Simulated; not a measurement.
Input

```yaml
crystal:
  lattice:
    - [0.0, 4.8586146992, 4.8586146992]
    - [4.8586146992, 0.0, 4.8586146992]
    - [4.8586146992, 4.8586146992, 0.0]
  atoms:
    - { symbol: K, position: [0.125, 0.125, 0.125] }
    - { symbol: K, position: [0.875, 0.875, 0.875] }
hamiltonian:
  xc: r2scan
  pseudopotentials:
    kind: paw
    paw:
      K: "pseudopotentials/K.paw"
basis:
  ecutwfc: 500
  fft_grid_basis: typed
kpoints:
  mp_grid: { grid: [7, 7, 7], shift: [0, 0, 0] }
magnetization:
  spin_polarized: false
scf:
  occupations: { method: fermi_dirac, width: 0.1 }
  lower_state_search: "off"
output:
  stress: true
```

and its output:

```
Engine: dft, x86_64-unknown-linux-gnu
Pseudopotentials: kind: paw
Pseudopotential: K, paw, valence charge 9, recommended cutoff 500 eV (meta_gga) 
Functional definition: r2SCAN
  parameter k0 = 0.174
  parameter k1 = 0.065
  parameter a1 = 4.9479
  exchange = r2scan_x(k0 = k0, k1 = k1, a1 = a1)
  correlation = r2scan_c
Crystal: 2 atoms, lattice volume = 229.386 Å³
Basis set: ecut = 500 eV, 5817 PW (Γ), exchange–correlation on 216×216×216 points (64 copies of the dense FFT grid, shifted against one another)
Bands: 13, of which v1, the nominal top of the filled ones, is band 9 counted from 1 (8 counted from 0)
Symmetry: 48 space group operations
Space group: Fd-3m (ITA 227), of the structure as read, at distance tolerance 6.1e-5 Å
k-points: 20 of 343
Non-local potential: K, projectors of the file, l = 0: 3, l = 1: 2, l = 2: 2
PAW form: soft (Blöchl's): semilocal exchange-correlation on the pseudo side does not see the compensation charge
PAW frozen core: K, regenerated for the run's functional (the file was generated under x = pbe(κ = 0.804, μ = 0.2195149727645171), c = pbe(β = 0.06672455060314922))
PAW one-centre angular grid: K, 302 points (default); XC on 160 Gauss nodes
Initial density: superposition of atomic densities (neutral atoms: chi_scale 0, normalization atom), corrected by the library's trained network
Initial wavefunctions: pseudopotential atomic-orbital guess
Functional: x = r2scan, c = r2scan; τ floored in thin density (d = 2e-4 eV/Å³)
SCF iter   1: F=-3084.292757 eV  HF=-3084.292926 eV  |F-HF|=1.69e-4  |Δ(HF+E_count)|=         —  Δρ=2.56e-3  dr2=3.65e-2  dr2_τ=6.12e-4  ethr=1.77e-3  ⟨swp⟩=6.0  Hψ=1696  notcnv=0
SCF iter   2: F=-3084.297232 eV  HF=-3084.294414 eV  |F-HF|=2.82e-3  |Δ(HF+E_count)|=   1.49e-3  Δρ=9.57e-4  dr2=7.50e-3  dr2_τ=4.11e-4  ethr=2.03e-4  ⟨swp⟩=3.0  Hψ=750  notcnv=0
SCF iter   3: F=-3084.298208 eV  HF=-3084.297815 eV  |F-HF|=3.93e-4  |Δ(HF+E_count)|=   3.40e-3  Δρ=6.64e-4  dr2=1.41e-3  dr2_τ=2.19e-4  ethr=4.17e-5  ⟨swp⟩=3.0  Hψ=599  notcnv=0
SCF iter   4: F=-3084.298760 eV  HF=-3084.298666 eV  |F-HF|=9.41e-5  |Δ(HF+E_count)|=   8.51e-4  Δρ=6.59e-5  dr2=4.14e-5  dr2_τ=1.49e-7  ethr=7.86e-6  ⟨swp⟩=2.0  Hψ=503  notcnv=0
SCF iter   5: F=-3084.298786 eV  HF=-3084.298782 eV  |F-HF|=3.99e-6  |Δ(HF+E_count)|=   1.16e-4  Δρ=1.48e-5  dr2=1.94e-6  dr2_τ=1.95e-8  ethr=2.30e-7  ⟨swp⟩=2.1  Hψ=427  notcnv=0
SCF iter   6: F=-3084.298789 eV  HF=-3084.298789 eV  |F-HF|=3.73e-8  |Δ(HF+E_count)|=   6.58e-6  Δρ=1.29e-6  dr2=6.34e-9  dr2_τ=1.60e-10  ethr=5.56e-10  ⟨swp⟩=3.0  Hψ=1186  notcnv=0
SCF 1 converged in 6 iterations: F = -3084.298789 eV  dr2 = 6.34e-9
SCF converged after 6 iterations
Free energy (F): -3084.298789 eV
Harris-Foulkes:  -3084.298789 eV  (|F-HF|=3.73e-8)
Internal energy: -3084.245604 eV  (E = F + TS)
E sigma→0 (E₀):  -3084.272196 eV
Entropy (-TS):   -0.053185 eV (-26.593 meV/atom)
Fermi energy:    0.416570 eV
--- Per-component energies (eV) ---
  E_band       = -332.736126
  E_kinetic    = 503.251741
  E_local      = -1787.061053  (includes V_loc(G=0)·N_el)
  E_nonlocal   = 25.795853
  E_hartree    = 660.054027
  E_xc         = -263.484491
  E_vxc        = -366.885435  (∫ρ·V_xc dr)
  E_paw        = -1575.825152  (= ΣΔE_a)
  E_vpaw       = -50.400735  (= ΣTr[D̂ρ^β])
  E_aug_tail   = -0.000004  (compensation charges beyond the density's cutoff)
  E_vtau       = 22.455609  (kinetic-family band-sum trace: ∫τ·v_τ [+ j·A + Jᵃ·Aᵃ] dr)
  E_ewald      = -646.584154
  E_core_change = -0.392370  (= ΣΔE_core)
  E_smearing   = -0.053185  (= −TS)
  E_closure    = 0.000000  (closes the sum)
  Σ components = -3084.298789   (vs F -3084.298789, Δ=0.00e0)
--- Stress (GPa, compression-positive) ---
       -0.015134      -0.000000       0.000000
        0.000000      -0.015134       0.000000
        0.000000       0.000000      -0.015134
  P = ⅓ Tr σ = -0.0151 GPa (-0.151 kbar)
```

Command:

```sh
dft run input.yaml --threads 1 --pin off --max-ram 3584MiB --backend cpu --events-out ev --progress --plain --runs-dir out
```

On 1 thread of Intel(R) Xeon(R) Platinum 8259CL CPU @ 2.50GHz (Skylake/Cascade Lake) (shared host) this took about 21 s of wall time and 20 s of CPU time.
